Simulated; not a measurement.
Geometry optimisation: input, command and trajectory.

```yaml
crystal:
  lattice:
    - [0.0, 3.6001974079, 3.6001974079]
    - [3.6001974079, 0.0, 3.6001974079]
    - [3.6001974079, 3.6001974079, 0.0]
  atoms:
    - { symbol: Ir, position: [0.5, 0.5, 0.5] }
    - { symbol: Ir, position: [0.75, 0.75, 0.75] }
    - { symbol: F, position: [0.625, 0.625, 0.625] }
    - { symbol: F, position: [0.125, 0.625, 0.625] }
    - { symbol: F, position: [0.625, 0.625, 0.125] }
    - { symbol: F, position: [0.625, 0.125, 0.625] }
basis:
  ecutwfc: 420
kpoints:
  mp_grid: { grid: [4, 4, 4] }
hamiltonian:
  xc: pbe
scf:
  occupations: { method: gaussian, width: 0.1 }
  lower_state_search: "off"
output:
  forces: true
  stress: true
  eigenvalues: true
relax:
  adjacent_minimum: "off"
  f_tol: 0.04
  max_steps: 70
  cell: { stress_tol: 0.4 }
```

```bash
dft run input.yaml --threads 1 --pin off --max-ram 2560MiB --backend cpu --events-out ev --progress --plain --runs-dir out
```

These are results of DFT PBE, scalar-relativistic, plane waves, PAW, not measurements.

Of 15 frames 10 are shown, positions in Å and forces in eV/Å; the SCF threshold varies from step to step. Steps run on the plane waves of an earlier cell, with a Pulay correction in the pressure. The basis is chosen afresh for the last frame, the zero of the energies, and at times for earlier ones too; energy and pressure step there, also at an unchanged geometry. Here that happened at steps 7 (-642 meV/atom, 24.9 GPa), 11 (-67 meV/atom, 2.5 GPa), 15 (-5 meV/atom, 0.1 GPa); the frames before carry an error of that size. The mark taken_back stands on steps that the optimiser undid.

```xyz
6
Lattice="0.0000 3.6002 3.6002 3.6002 0.0000 3.6002 3.6002 3.6002 0.0000" Properties=species:S:1:pos:R:3:forces:R:3 pbc="T T T" step=1 free_energy_over_end_meV_per_atom=6681.51 pressure_GPa=212.88
Ir    3.6002    3.6002    3.6002    0.0000    0.0000    0.0000
Ir    5.4003    5.4003    5.4003    0.0000    0.0000    0.0000
F     4.5002    4.5002    4.5002    0.0000    0.0000    0.0000
F     4.5002    2.7001    2.7001    0.0000    0.0000    0.0000
F     2.7001    2.7001    4.5002    0.0000    0.0000    0.0000
F     2.7001    4.5002    2.7001    0.0000    0.0000    0.0000
6
Lattice="0.0000 3.9512 3.9512 3.9512 0.0000 3.9512 3.9512 3.9512 0.0000" Properties=species:S:1:pos:R:3:forces:R:3 pbc="T T T" step=3 free_energy_over_end_meV_per_atom=2530.95 pressure_GPa=75.23
Ir    3.9512    3.9512    3.9512    0.0000    0.0000    0.0000
Ir    5.9268    5.9268    5.9268    0.0000    0.0000    0.0000
F     4.9390    4.9390    4.9390    0.0000    0.0000    0.0000
F     4.9390    2.9634    2.9634    0.0000    0.0000    0.0000
F     2.9634    2.9634    4.9390    0.0000    0.0000    0.0000
F     2.9634    4.9390    2.9634    0.0000    0.0000    0.0000
6
Lattice="0.0000 4.1267 4.1267 4.1267 0.0000 4.1267 4.1267 4.1267 0.0000" Properties=species:S:1:pos:R:3:forces:R:3 pbc="T T T" step=4 free_energy_over_end_meV_per_atom=1581.20 pressure_GPa=34.80
Ir    4.1267    4.1267    4.1267    0.0000    0.0000    0.0000
Ir    6.1901    6.1901    6.1901    0.0000    0.0000    0.0000
F     5.1584    5.1584    5.1584    0.0000    0.0000    0.0000
F     5.1584    3.0950    3.0950    0.0000    0.0000    0.0000
F     3.0950    3.0950    5.1584    0.0000    0.0000    0.0000
F     3.0950    5.1584    3.0950    0.0000    0.0000    0.0000
6
Lattice="0.0000 4.3212 4.3212 4.3212 0.0000 4.3212 4.3212 4.3212 0.0000" Properties=species:S:1:pos:R:3:forces:R:3 pbc="T T T" step=6 free_energy_over_end_meV_per_atom=1225.35 pressure_GPa=-0.11
Ir    4.3212    4.3212    4.3212    0.0000    0.0000    0.0000
Ir    6.4817    6.4817    6.4817    0.0000    0.0000    0.0000
F     5.4014    5.4014    5.4014    0.0000    0.0000    0.0000
F     5.4014    3.2409    3.2409    0.0000    0.0000    0.0000
F     3.2409    3.2409    5.4014    0.0000    0.0000    0.0000
F     3.2409    5.4014    3.2409    0.0000    0.0000    0.0000
6
Lattice="0.0000 4.3212 4.3212 4.3212 0.0000 4.3212 4.3212 4.3212 0.0000" Properties=species:S:1:pos:R:3:forces:R:3 pbc="T T T" step=7 free_energy_over_end_meV_per_atom=583.12 pressure_GPa=24.80
Ir    4.3212    4.3212    4.3212    0.0000    0.0000    0.0000
Ir    6.4817    6.4817    6.4817    0.0000    0.0000    0.0000
F     5.4014    5.4014    5.4014    0.0000    0.0000    0.0000
F     5.4014    3.2409    3.2409    0.0000    0.0000    0.0000
F     3.2409    3.2409    5.4014    0.0000    0.0000    0.0000
F     3.2409    5.4014    3.2409    0.0000    0.0000    0.0000
6
Lattice="0.0000 4.6422 4.6422 4.6422 0.0000 4.6422 4.6422 4.6422 0.0000" Properties=species:S:1:pos:R:3:forces:R:3 pbc="T T T" step=9 free_energy_over_end_meV_per_atom=95.65 pressure_GPa=3.23
Ir    4.6422    4.6422    4.6422    0.0000    0.0000    0.0000
Ir    6.9634    6.9634    6.9634    0.0000    0.0000    0.0000
F     5.8028    5.8028    5.8028    0.0000    0.0000    0.0000
F     5.8028    3.4817    3.4817    0.0000    0.0000    0.0000
F     3.4817    3.4817    5.8028    0.0000    0.0000    0.0000
F     3.4817    5.8028    3.4817    0.0000    0.0000    0.0000
6
Lattice="0.0000 4.7035 4.7035 4.7035 0.0000 4.7035 4.7035 4.7035 0.0000" Properties=species:S:1:pos:R:3:forces:R:3 pbc="T T T" step=10 free_energy_over_end_meV_per_atom=85.84 pressure_GPa=0.30
Ir    4.7035    4.7035    4.7035    0.0000    0.0000    0.0000
Ir    7.0552    7.0552    7.0552    0.0000    0.0000    0.0000
F     5.8793    5.8793    5.8793    0.0000    0.0000    0.0000
F     5.8793    3.5276    3.5276    0.0000    0.0000    0.0000
F     3.5276    3.5276    5.8793    0.0000    0.0000    0.0000
F     3.5276    5.8793    3.5276    0.0000    0.0000    0.0000
6
Lattice="0.0000 4.7641 4.7641 4.7641 0.0000 4.7641 4.7641 4.7641 0.0000" Properties=species:S:1:pos:R:3:forces:R:3 pbc="T T T" step=12 free_energy_over_end_meV_per_atom=5.75 pressure_GPa=1.02
Ir    4.7641    4.7641    4.7641    0.0000    0.0000    0.0000
Ir    7.1462    7.1462    7.1462    0.0000    0.0000    0.0000
F     5.9552    5.9552    5.9552    0.0000    0.0000    0.0000
F     5.9552    3.5731    3.5731    0.0000    0.0000    0.0000
F     3.5731    3.5731    5.9552    0.0000    0.0000    0.0000
F     3.5731    5.9552    3.5731    0.0000    0.0000    0.0000
6
Lattice="0.0000 4.9441 4.9441 4.9441 0.0000 4.9441 4.9441 4.9441 0.0000" Properties=species:S:1:pos:R:3:forces:R:3 pbc="T T T" step=13 free_energy_over_end_meV_per_atom=49.74 pressure_GPa=-3.14 taken_back
Ir    4.9441    4.9441    4.9441    0.0000    0.0000    0.0000
Ir    7.4162    7.4162    7.4162    0.0000    0.0000    0.0000
F     6.1802    6.1802    6.1802    0.0000    0.0000    0.0000
F     6.1802    3.7081    3.7081    0.0000    0.0000    0.0000
F     3.7081    3.7081    6.1802    0.0000    0.0000    0.0000
F     3.7081    6.1802    3.7081    0.0000    0.0000    0.0000
6
Lattice="0.0000 4.8059 4.8059 4.8059 0.0000 4.8059 4.8059 4.8059 0.0000" Properties=species:S:1:pos:R:3:forces:R:3 pbc="T T T" step=15 free_energy_over_end_meV_per_atom=0.00 pressure_GPa=0.01
Ir    4.8059    4.8059    4.8059    0.0000    0.0000    0.0000
Ir    7.2088    7.2088    7.2088    0.0000    0.0000    0.0000
F     6.0073    6.0073    6.0073    0.0000    0.0000    0.0000
F     6.0073    3.6044    3.6044    0.0000    0.0000    0.0000
F     3.6044    3.6044    6.0073    0.0000    0.0000    0.0000
F     3.6044    6.0073    3.6044    0.0000    0.0000    0.0000
```

The start puts this composition into another compound's structure type, which needn't suit it. The cell swells from 15.6 to 37.0 Å³ an atom, so the end can be far from any stable crystal. At the end the space group is Fd-3m (tolerance 0.05 Å).

It took 46 s on 1 thread of Intel(R) Xeon(R) 6975P-C (Granite Rapids), with other jobs on the host, peak memory 0.48 GiB.

The k mesh is coarse. Spin–orbit coupling is left out, which can shift energies with elements as heavy as these. Spin polarisation was left out, and a magnetic state may lie lower.